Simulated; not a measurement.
A relaxed cell of HfTi3N4 is given with its symmetry left out. The cell was found from a structure generator's guess, not taken from experiment.

The calculation used DFT PBE, scalar-relativistic, plane waves, PAW. Cutoff 420 eV, Γ-centred mesh, Gaussian smearing, no spin polarisation.

```xyz
8
Lattice="3.0738 0.0000 0.0000 0.0000 3.0738 0.0000 0.0000 0.0000 8.6757" Properties=species:S:1:pos:R:3 pbc="T T T"
Hf    0.0000    0.0000    0.0000
Ti    1.5369    1.5369    2.2881
Ti    0.0000    0.0000    4.3378
Ti    1.5369    1.5369    6.3876
N     0.0000    0.0000    2.2192
N     1.5369    1.5369    4.3378
N     0.0000    0.0000    6.4565
N     1.5369    1.5369    0.0000
```

Formation energies are uncorrected and refer to the elements' standard structures at the same level (N₂ as a molecule).

(1) Find its symmetry and describe it.

(2) How far does it lie from the elements in energy?

(3) Is it a metal?

## Answers

(1) P4/mmm (No. 123), with Hf and Ti ordered on rock salt sites. Conventional cell: a = 3.074 Å, c = 8.676 Å. Hf is surrounded by 6 N at 2.17–2.22 Å, 4 Hf at 3.07 Å and 8 Ti at 3.16 Å; Ti on a site of symmetry 4mm has 1 N at 2.05 Å, 5 N at 2.17–2.29 Å, 8 Ti at 2.99–3.07 Å and 4 Hf at 3.16 Å; Ti on a site of symmetry 4/mmm is surrounded by 6 N at 2.12–2.17 Å; N on a site of symmetry 4mm has 5 Ti at 2.12–2.17 Å and 1 Hf at 2.22 Å; 2 more sites not described.

(2) −1.68 eV/atom. Whether it is stable depends on the other phases of the system, which aren't compared here.

(3) Yes, bands cross the Fermi level on the 12×12×6 mesh.

The last run used a 12×12×6 mesh (in the run's order of axes) for its 8-atom cell and Gaussian smearing of 0.10 eV. Spin–orbit coupling, which can matter for Hf, is left out. A later test with randomly moved atoms came back to the same energy, though modes that don't fit the test's cell weren't probed.

Wall times with 8 atoms in the input, where recorded: PBE single point, 36 s; PBE cell relaxation (2 runs), 2.1 to 2.3 min each. They ran on one thread of Arm Neoverse V1. Launch command: `dft run input.yaml --threads 1 --pin off --max-ram 2560MiB --backend cpu --events-out ev --progress --plain --runs-dir out`. Each time covers all that its run computed. The hosts were shared, and the program was a development build.
